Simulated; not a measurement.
Property card of a Ta2C sheet

It was reached by relaxing an invented guess, and it needn't be the stable form of this composition.

All numbers below come from DFT PBE, scalar-relativistic, plane waves, PAW. Settings: cutoff 420 eV, Γ-centred mesh 18×18×1 on the computed 3-atom cell, Gaussian smearing of 0.10 eV; no spin polarisation.

This is a two-dimensional sheet: the third axis spans vacuum and isn't periodic.

```
Ta C
1.0
     3.08357    0.00000    0.00000
    -1.54178    2.67045    0.00000
     0.00000    0.00000   28.59492
Ta C
2 1
Direct
  0.33333 0.66667 0.25479
  0.66667 0.33333 0.33972
  0.00000 0.00000 0.29726
```

The zero of energy is the elements' standard structures at the same level; no fitted shifts are applied.

| Quantity | Value |
| --- | --- |
| Layer group | p-3m1 (No. 72) |
| In-plane cell | a = 3.084 Å, b = 3.084 Å, γ = 120.0° |
| Area per atom | 2.74 Å² |
| Thickness between the outermost nuclei | 2.43 Å |
| Energy over the elements | +0.34 eV/atom |
| Band gap over mesh and path | none (metal or semimetal) |
| Density of states at the Fermi level | 2.3 states/eV per cell |
| Löwdin character within 0.5 eV of the Fermi level | Ta 5d 77 %, Ta 6s 10 %, unprojected 5 % |
| Bader charges (e) | Ta1 0.98, Ta2 0.98, C3 -1.96 |

Levels along Γ–M–K–Γ, in eV from the Fermi level, sorted by energy at each point. Points in fractions of the primitive reciprocal vectors: Γ (0.000 0.000 0.000), M (0.500 0.000 0.000), K (0.333 0.333 0.000).
```tsv
point	k (1/Å, with 2π)	band 12	band 13	band 14	band 15	band 16	band 17	band 18
Γ	0.000	-4.16	-1.75	-0.77	-0.54	-0.02	-0.02	1.83
-	0.168	-4.13	-1.66	-0.90	-0.41	-0.20	0.10	1.58
-	0.336	-4.08	-1.56	-1.19	-0.68	-0.01	0.45	1.38
-	0.504	-4.05	-1.89	-1.38	-0.91	0.50	0.96	1.42
-	0.672	-4.07	-2.47	-1.31	-0.77	1.06	1.57	1.69
-	0.840	-4.13	-2.94	-0.89	-0.43	1.58	2.08	2.27
-	1.008	-4.18	-3.22	-0.23	-0.04	1.95	2.33	2.86
M	1.176	-4.21	-3.31	0.13	0.14	2.00	2.39	3.01
-	1.274	-4.30	-3.21	0.10	0.10	2.04	2.15	2.65
-	1.371	-4.53	-2.95	0.00	0.03	1.62	2.16	2.58
-	1.468	-4.51	-2.60	-0.15	-0.10	1.17	2.32	2.56
-	1.565	-4.41	-2.17	-0.35	-0.29	0.85	2.45	2.56
-	1.662	-4.31	-1.70	-0.55	-0.49	0.66	2.51	2.55
-	1.759	-4.24	-1.24	-0.74	-0.67	0.57	2.50	2.52
K	1.856	-4.21	-0.94	-0.83	-0.83	0.55	2.49	2.49
-	2.050	-4.30	-1.25	-1.11	-0.57	0.59	2.43	2.52
-	2.244	-4.54	-1.77	-1.25	-0.52	0.48	1.94	2.46
-	2.438	-4.67	-1.99	-1.38	-0.24	-0.11	1.29	2.49
-	2.632	-4.34	-1.70	-1.45	-0.76	0.16	0.69	2.12
-	2.826	-4.13	-1.50	-1.19	-0.86	0.04	0.50	1.46
-	3.020	-4.13	-1.64	-0.93	-0.36	-0.27	0.14	1.58
Γ	3.214	-4.16	-1.75	-0.77	-0.54	-0.02	-0.02	1.83
```

The last run used an 18×18×1 mesh for its 3-atom cell and Gaussian smearing of 0.10 eV. Spin–orbit coupling, which can matter for Ta, is left out. The reference form of C is held partly by dispersion forces, which this level lacks.

One of the runs behind this, the PBE single point (3 atoms in its input), took 71 s of wall time on one thread of Arm Neoverse V2, with a peak memory of 0.51 GiB. Command: `dft run input.yaml --threads 1 --pin off --max-ram 2048MiB --backend cpu --events-out ev --progress --plain --runs-dir out`. The host was shared with other jobs. The program was a development build.
